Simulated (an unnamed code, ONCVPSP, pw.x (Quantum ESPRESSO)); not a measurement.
**From atom to crystal: ONCV potential for magnesium**

magnesium (Mg), optimised norm-conserving Vanderbilt (ONCV), made with ONCVPSP 4.0.1 (PBE, scalar-relativistic). Core [Ne], reference 3s1 3p1. Waves: 3s: rc 2.20 bohr, ncon 4, nbas 8, qcut 3.3 1/bohr, 2 projectors, debl 1 Ha; 3p: rc 2.20 bohr, ncon 4, nbas 8, qcut 3.8 1/bohr, 2 projectors, debl 1.3 Ha; d scattering state at 0.03 Ha: rc 1.85 bohr, ncon 5, nbas 9, qcut 5.1 1/bohr, 2 projectors, debl 3.5 Ha. Local part: polynomial inside 1.30 bohr (lpopt 5, dvloc0 0 Ha). Core correction: Teter function fitted to the true core (icmod 2), fcfact 0.4.

Atomic tests: cutoffs needed: 3.9 Ha and 5.6 Ha (the cutoffs (Ha) at which the residual kinetic energy of the hardest occupied pseudo-wave falls to 1 and 0.1 mHa per electron) The cutoffs count occupied waves only; projector 2 of the d channel, the hardest unoccupied one, needs 51 Ha at the loose tolerance.; ghost test: no bound ghost flagged; GHOST(+) flagged for s at 65.9 eV; largest excitation error: +30 meV (all-electron minus pseudo) for 3s0 3p1, out of 4 test configurations.

Crystal test: bcc Mg in pw.x 7.5, no spin, 13³ k-points, Fermi–Dirac smearing 0.01 Ry, cutoffs 50/200 Ry. The reference is all-electron LAPW (unnamed code) with the same functional, mesh and smearing; V0 and B0 come from Birch–Murnaghan fits to the pressures at five volumes. Errors are pseudo minus all-electron; Δ is the rms difference of the E(V) curves that follow from these fits, minima aligned, over ±6 % about the mean V0. Mesh and smearing are coarse, so the numbers serve the comparison and aren't converged zero-temperature values; the lattice is a test structure that the element need not adopt.

All-electron: a0 = 3.583 Å (V0 = 22.99 Å³/atom), B0 = 34.7 GPa.

Task: How far does the potential miss the all-electron equation of state?

Result: mean pressure error (GPa): -0.41; a0 (Å): 3.569; a0 error (%): -0.39; B0 error (%): -1.2; Δ (meV/atom): 2.1.

| V (Å³/atom) | P all-electron (GPa) | P pseudo (GPa) |
| --- | --- | --- |
| 21.727 | 2.20 | 1.68 |
| 22.298 | 1.13 | 0.67 |
| 22.870 | 0.19 | -0.22 |
| 23.442 | -0.65 | -1.01 |
| 24.014 | -1.38 | -1.70 |

Task: At the middle volume, how do free energy and pressure move when the wave cutoff is lowered (ecutrho kept at four times it)?

Result:

```
cutoff (Ry)  shift of F (meV/atom)  shift of P (GPa)
         22                   +2.1             +0.01
         30                   +1.2             +0.01
         40                   +0.7             -0.00
```

Input at the middle volume:

```
&control
  calculation='scf', prefix='x', pseudo_dir='./', outdir='./tmp', tstress=.true., disk_io='none'
/
&system
  ibrav=0, nat=1, ntyp=1, ecutwfc=50, ecutrho=200, nbnd=8,
  occupations='smearing', smearing='fd', degauss=0.01
/
&electrons
  conv_thr=1e-09, mixing_beta=0.4, electron_maxstep=70
/
ATOMIC_SPECIES
Mg 1.0 Mg.UPF
CELL_PARAMETERS angstrom
  -1.78814222 1.78814222 1.78814222
  1.78814222 -1.78814222 1.78814222
  1.78814222 1.78814222 -1.78814222
ATOMIC_POSITIONS crystal
Mg 0.0000 0.0000 0.0000
K_POINTS automatic
13 13 13 0 0 0
```

```bash
pw.x < Mg.scf.in > Mg.scf.out
```

Lines of the output:

```
Message from routine setup:
     using ibrav=0 with symmetry is DISCOURAGED, use correct ibrav instead
     lattice parameter (alat)  =       5.8528  a.u.
     unit-cell volume          =     154.3344 (a.u.)^3
     number of electrons       =         2.00
     number of Kohn-Sham states=            8
     kinetic-energy cutoff     =      50.0000  Ry
     charge density cutoff     =     200.0000  Ry
     scf convergence threshold =      1.0E-09
     Exchange-correlation= PBE
     number of k points=    84  Fermi-Dirac smearing, width (Ry)=  0.0100
     iteration #  1     ecut=    50.00 Ry     beta= 0.40
     total energy              =      -2.45755325 Ry
     estimated scf accuracy    <       0.00167772 Ry
     iteration #  2     ecut=    50.00 Ry     beta= 0.40
     total energy              =      -2.45733735 Ry
     estimated scf accuracy    <       0.00057278 Ry
     iteration #  3     ecut=    50.00 Ry     beta= 0.40
     total energy              =      -2.45734565 Ry
     estimated scf accuracy    <       0.00000012 Ry
     iteration #  4     ecut=    50.00 Ry     beta= 0.40
     total energy              =      -2.45734594 Ry
     estimated scf accuracy    <          2.0E-09 Ry
     iteration #  5     ecut=    50.00 Ry     beta= 0.40
     the Fermi energy is     3.6481 ev
!    total energy              =      -2.45734594 Ry
     estimated scf accuracy    <          2.1E-10 Ry
     smearing contrib. (-TS)   =      -0.00215138 Ry
     The total energy is F=E-TS. E is the sum of the following terms:
     one-electron contribution =       1.28612176 Ry
     hartree contribution      =       0.00365174 Ry
     xc contribution           =      -1.59100134 Ry
     ewald contribution        =      -2.15396673 Ry
     convergence has been achieved in   5 iterations
          total   stress  (Ry/bohr**3)                   (kbar)     P=       -2.21
     Message from routine punch:
     Nothing written, as per user request (disk_io='none')
```

The run at the middle volume (84 k-points, 5 iterations) took about 15 s on one core of a shared host (Intel(R) Xeon(R) Processor @ 2.60GHz, 24 threads, 31 GiB, load 15).
